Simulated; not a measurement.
Input

```yaml
crystal:
  lattice:
    - [2.47929471, 0.0, 0.0]
    - [0.0, 2.47929471, 0.0]
    - [0.0, 0.0, 3.5024405097]
  atoms:
    - { symbol: Co, position: [0.0, 0.0, 0.0], spin: -1.668 }
    - { symbol: Co, position: [0.5, 0.5, 0.5], spin: -1.668 }
hamiltonian:
  xc: blyp
  pseudopotentials:
    kind: paw
    paw:
      Co: "pseudopotentials/Co.paw"
basis:
  ecutwfc: 420
  fft_grid_basis: typed
kpoints:
  mp_grid: { grid: [14, 14, 10], shift: [0, 0, 0] }
magnetization:
  spin_polarized: true
scf:
  occupations: { method: fermi_dirac, width: 0.05 }
  lower_state_search: "off"
output:
  stress: true
  write_density: true
  write_potential: true
  elf: true
  volumetric_format: npy
```

Terminal output

```
Engine: dft, aarch64-unknown-linux-gnu
Pseudopotentials: kind: paw
Pseudopotential: Co, paw, valence charge 17, recommended cutoff 420 eV (normal) 
Functional definition: BLYP
  parameter beta = 0.0042
  parameter a = 0.04918
  parameter b = 0.132
  parameter c = 0.2533
  parameter d = 0.349
  exchange = b88_x(beta = beta)
  correlation = lyp_c(a = a, b = b, c = c, d = d)
Crystal: 2 atoms, lattice volume = 21.529 Å³
Basis set: ecut = 420 eV, 403 PW (Γ), exchange–correlation on 36×36×48 points (8 copies of the dense FFT grid, shifted against one another)
Bands: 23, of which v1, the nominal top of the filled ones, is band 17 counted from 1 (16 counted from 0)
Symmetry: 32 space group operations
Space group: I4/mmm (ITA 139), of the structure as read, at distance tolerance 2.8e-5 Å
Magnetic group: BNS 139.531 (UNI 1191), of the structure as read, at distance tolerance 2.8e-5 Å
k-points: 216 of 1960
Non-local potential: Co, projectors of the file, l = 0: 3, l = 1: 2, l = 2: 3, l = 3: 1
PAW form: soft (Blöchl's): semilocal exchange-correlation on the pseudo side does not see the compensation charge
PAW frozen core: Co, regenerated for the run's functional, and the local potential with it (the file was generated under x = pbe(κ = 0.804, μ = 0.2195149727645171), c = pbe(β = 0.06672455060314922))
PAW one-centre angular grid: Co, 590 points (default); XC on 64 Gauss nodes
Initial density: superposition of atomic densities (chi_scale 0.1, normalization cell)
Starting moments: Σ|m| = 3.336 μB on 2 of 2 sites
Initial wavefunctions: pseudopotential atomic-orbital guess
Functional: x = b88, c = lyp
iter 1 solved again at ethr=6.32e-5 eV; its pass at ethr=3.10e-3 eV (dr2=2.15e-2 eV) is discarded
SCF iter   1: F=—  HF=-10268.307004 eV  |F-HF|=—  |Δ(HF+E_count)|=         —  Δρ=4.14e-2 (↑4.14e-2 ↓2.88e-2)  dr2=2.16e-2  dr2_m=2.38e-1  M=-3.113 μB ∫|m|=3.188 μB  β_m=1.00  ethr=6.32e-5  ⟨swp⟩=1.0  Hψ=50638  notcnv=0
SCF iter   2: F=—  HF=-10268.317236 eV  |F-HF|=—  |Δ(HF+E_count)|=   1.02e-2  Δρ=1.33e-2 (↑1.33e-2 ↓6.21e-3)  dr2=1.14e-2  dr2_m=1.51e-2  M=-3.111 μB ∫|m|=3.302 μB  β_m=1.00  ethr=6.32e-5  ⟨swp⟩=2.6  Hψ=20255  notcnv=0
SCF iter   3: F=—  HF=-10268.353554 eV  |F-HF|=—  |Δ(HF+E_count)|=   3.63e-2  Δρ=4.70e-3 (↑2.32e-3 ↓4.70e-3)  dr2=2.30e-3  dr2_m=1.87e-3  M=-3.125 μB ∫|m|=3.347 μB  β_m=1.00  ethr=3.36e-5  ⟨swp⟩=2.0  Hψ=20567  notcnv=0
SCF iter   4: F=—  HF=-10268.395997 eV  |F-HF|=—  |Δ(HF+E_count)|=   4.24e-2  Δρ=3.51e-3 (↑3.51e-3 ↓1.21e-3)  dr2=9.78e-4  dr2_m=8.22e-4  M=-3.143 μB ∫|m|=3.377 μB  β_m=1.00  ethr=6.78e-6  ⟨swp⟩=2.0  Hψ=15892  notcnv=0
SCF iter   5: F=—  HF=-10268.420139 eV  |F-HF|=—  |Δ(HF+E_count)|=   2.41e-2  Δρ=1.76e-3 (↑1.15e-3 ↓1.76e-3)  dr2=7.58e-5  dr2_m=3.71e-4  M=-3.156 μB ∫|m|=3.396 μB  β_m=1.00  ethr=2.88e-6  ⟨swp⟩=2.0  Hψ=18730  notcnv=0
SCF iter   6: F=—  HF=-10268.434589 eV  |F-HF|=—  |Δ(HF+E_count)|=   1.44e-2  Δρ=1.44e-3 (↑1.44e-3 ↓9.85e-4)  dr2=3.59e-5  dr2_m=2.62e-4  M=-3.167 μB ∫|m|=3.412 μB  β_m=1.00  ethr=2.23e-7  ⟨swp⟩=2.0  Hψ=17465  notcnv=0
SCF iter   7: F=—  HF=-10268.442716 eV  |F-HF|=—  |Δ(HF+E_count)|=   8.13e-3  Δρ=1.31e-3 (↑1.31e-3 ↓8.74e-4)  dr2=6.97e-5  dr2_m=1.56e-4  M=-3.176 μB ∫|m|=3.424 μB  β_m=1.00  ethr=1.06e-7  ⟨swp⟩=2.0  Hψ=17375  notcnv=0
SCF iter   8: F=—  HF=-10268.447425 eV  |F-HF|=—  |Δ(HF+E_count)|=   4.71e-3  Δρ=1.01e-3 (↑1.01e-3 ↓7.98e-4)  dr2=4.42e-5  dr2_m=9.75e-5  M=-3.182 μB ∫|m|=3.433 μB  β_m=0.30  ethr=1.06e-7  ⟨swp⟩=2.0  Hψ=17380  notcnv=0
Mixer restart at iter 8: flushing history
spin-set hold released at iteration 8 (site moments contracting): the magnetisation degrees of freedom join the quasi-Newton model from the next iteration; the mixer history was flushed
SCF iter   9: F=—  HF=-10268.450511 eV  |F-HF|=—  |Δ(HF+E_count)|=   3.09e-3  Δρ=1.16e-3 (↑1.16e-3 ↓1.06e-3)  dr2=3.04e-5  dr2_m=1.95e-4  M=-3.187 μB ∫|m|=3.440 μB  β_m=0.65  ethr=1.06e-7  ⟨swp⟩=2.0  Hψ=17133  notcnv=0
SCF iter  10: F=—  HF=-10268.454003 eV  |F-HF|=—  |Δ(HF+E_count)|=   3.49e-3  Δρ=1.51e-3 (↑1.51e-3 ↓4.42e-4)  dr2=1.36e-4  dr2_m=1.83e-4  M=-3.205 μB ∫|m|=3.465 μB  β_m=0.82  ethr=8.95e-8  ⟨swp⟩=2.6  Hψ=19333  notcnv=0
SCF iter  11: F=—  HF=-10268.454224 eV  |F-HF|=—  |Δ(HF+E_count)|=   2.21e-4  Δρ=1.69e-3 (↑1.06e-3 ↓1.69e-3)  dr2=8.41e-4  dr2_m=2.25e-5  M=-3.205 μB ∫|m|=3.467 μB  β_m=0.64  ethr=8.95e-8  ⟨swp⟩=2.8  Hψ=19108  notcnv=0  recentre
SCF iter  12: F=—  HF=-10268.454041 eV  |F-HF|=—  |Δ(HF+E_count)|=   1.83e-4  Δρ=6.71e-5 (↑6.71e-5 ↓3.93e-5)  dr2=7.73e-8  dr2_m=5.12e-7  M=-3.208 μB ∫|m|=3.470 μB  β_m=0.82  ethr=8.95e-8  ⟨swp⟩=2.2  Hψ=17759  notcnv=0
iter 13 did not close the SCF: its close was put off for a magnetic moment that had not settled (scf_convergence_deferred on its scf_iter line)
SCF iter  13: F=-10268.454047 eV  HF=-10268.454047 eV  |F-HF|=6.34e-8  |Δ(HF+E_count)|=   6.22e-6  Δρ=2.38e-5 (↑2.38e-5 ↓9.71e-6)  dr2=1.12e-8  dr2_m=4.86e-8  M=-3.208 μB ∫|m|=3.470 μB  β_m=0.91  ethr=2.27e-10  ⟨swp⟩=8.5  Hψ=62740  notcnv=0
SCF iter  14: F=-10268.454047 eV  HF=-10268.454047 eV  |F-HF|=3.58e-9  |Δ(HF+E_count)|=   9.94e-8  Δρ=6.49e-6 (↑6.49e-6 ↓1.78e-6)  dr2=1.87e-9  dr2_m=2.37e-9  M=-3.208 μB ∫|m|=3.470 μB  ethr=3.30e-11  ⟨swp⟩=5.0  Hψ=53949  notcnv=0
SCF 1 converged in 14 iterations: F = -10268.454047 eV  dr2 = 1.87e-9
SCF converged after 14 iterations
Magnetization: -3.2080 μB (15.3960 up, 18.6040 down)
Absolute magnetization: 3.4708 μB (∫|ρ↑−ρ↓|, with the PAW one-centre terms)
Spin contamination: 0.0463 ħ² per cell (⟨S²⟩ above its minimum at these occupations)
Per-site moments (μB) at R_I (Å): [(-1.664176682719248, 1.0221533185930962), (-1.664176682719248, 1.0221533185930962)]
Free energy (F): -10268.454047 eV
Harris-Foulkes:  -10268.454047 eV  (|F-HF|=3.58e-9)
Internal energy: -10268.434944 eV  (E = F + TS)
E sigma→0 (E₀):  -10268.444495 eV
Entropy (-TS):   -0.019103 eV (-9.552 meV/atom)
Fermi energy:    19.392798 eV
--- Per-component energies (eV) ---
  E_band       = -464.345192
  E_kinetic    = 909.333686
  E_local      = -5651.035570  (includes V_loc(G=0)·N_el)
  E_nonlocal   = 908.169034
  E_hartree    = 2377.266087
  E_xc         = -315.136363
  E_vxc        = -405.354943  (∫ρ·V_xc dr)
  E_paw        = -3053.395824  (= ΣΔE_a)
  E_vpaw       = -979.992316  (= ΣTr[D̂ρ^β])
  E_aug_tail   = 0.000145  (compensation charges beyond the density's cutoff)
  E_ewald      = -5443.650320
  E_core_change = 0.014181  (= ΣΔE_core)
  E_smearing   = -0.019103  (= −TS)
  E_closure    = -0.000000  (closes the sum)
  Σ components = -10268.454047   (vs F -10268.454047, Δ=0.00e0)
--- Stress (GPa, compression-positive) ---
       12.021207       0.000000       0.000000
        0.000000      12.021207       0.000000
        0.000000       0.000000      12.270116
  P = ⅓ Tr σ = 12.1042 GPa (121.042 kbar)
--- Band table (eV; the first three rows and the last of 432) ---
  k-point 0 ↑: bands = ["-74.5026", "-74.4212", "-38.0494", "-37.8441", "-37.8441", "-37.7104", "-37.7104", "-37.7074", "10.4466", "15.2647", "15.9289", "18.1942", "18.1942", "18.2025", "19.6673", "19.6811", "20.5770", "20.7162", "20.7162", "22.0793", "30.0794", "34.4484", "34.4484"]
  k-point 1 ↑: bands = ["-74.5007", "-74.4231", "-38.0414", "-37.8409", "-37.8409", "-37.7162", "-37.7137", "-37.7137", "10.5816", "15.2633", "15.9784", "18.1396", "18.2389", "18.2389", "19.6231", "19.6887", "20.5538", "20.6274", "20.6274", "21.5403", "30.8460", "34.6712", "34.6712"]
  k-point 2 ↑: bands = ["-74.4949", "-74.4289", "-38.0182", "-37.8314", "-37.8314", "-37.7417", "-37.7232", "-37.7232", "10.9806", "15.2115", "16.1237", "17.9595", "18.3720", "18.3720", "19.4577", "19.7510", "20.3822", "20.3822", "20.4070", "20.4868", "32.6918", "35.3156", "35.3156"]
  k-point 215 ↓: bands = ["-76.4572", "-76.4572", "-39.9120", "-39.9120", "-39.9120", "-39.9120", "-39.8184", "-39.8184", "15.0671", "15.0671", "16.0235", "16.0235", "16.0235", "16.0235", "17.7048", "17.7048", "18.9478", "18.9478", "27.4887", "27.4887", "27.4887", "27.4887", "29.7425"]
```

Timing: the BLYP equation of state behind this (2 atoms in its input) needed 14 s of wall time on 2 threads (processor not recorded). The program was a development build.
